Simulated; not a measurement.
# Orbital character of the bands of RbCl

```yaml
crystal:
  lattice:
    - [0.00000, 3.70530, 3.70530]
    - [3.70530, 0.00000, 3.70530]
    - [3.70530, 3.70530, 0.00000]
  atoms:
    - { symbol: Rb, position: [0.00000, 0.00000, 0.00000] }
    - { symbol: Cl, position: [0.25000, 0.25000, 0.25000] }
```

Atom numbers follow the list: Rb1, Cl2.

The cell was built from the zincblende type and relaxed in the same program, and has space group F-43m; it needn't be a known or the stable phase.

All numbers below come from DFT, PBE, all-electron LAPW, scalar-relativistic.

Sampling and basis: a Γ-centred 11×11×11 k mesh, Fermi–Dirac smearing of 0.05 eV, basis error target 0.5 meV/atom, no spin polarisation.

Weights are projections on a minimal set of Löwdin-orthogonalised atomic shells, summed over atoms of an element; the rest lies outside that basis, and weights on diffuse cation s shells are inflated where empty shells are missing from it. Energies are in eV from the valence-band top.

Points: K (-0.375, 0.000, 0.375), Γ (0.000, 0.000, 0.000).

| state | character |
| --- | --- |
| K, -11.83 eV | ? |
| K, -8.32 eV | Rb 4p 98 % |
| K, -8.29 eV | ? |
| K, -8.15 eV | ? |
| K, -0.29 eV | Cl 3p 93 %, Rb 5s 6 % |
| K, -0.07 eV | ? |
| K, -0.02 eV | Cl 3p 98 % |
| Γ, -11.76 eV | Cl 3s 88 %, Rb 5s 11 % |
| Γ, -8.25 eV (×3) | Rb 4p 100 % |
| Γ, -0.12 eV (×3) | Cl 3p 98 % |

Question: Fill in "character" for the row "K, -11.83 eV".

Answer: Cl 3s 97 %.

Question: Fill in "character" for the row "K, -8.15 eV".

Answer: Rb 4p 97 %.

Question: Give the missing entry: row "K, -8.29 eV", column "character".

Answer: Rb 4p 99 %.

Question: Fill in "character" for the row "K, -0.07 eV".

Answer: Cl 3p 97 %.

Run time: the run behind this (2 atoms in its input) took 17 s (wall time) on one thread (processor not recorded). The program was a development build.
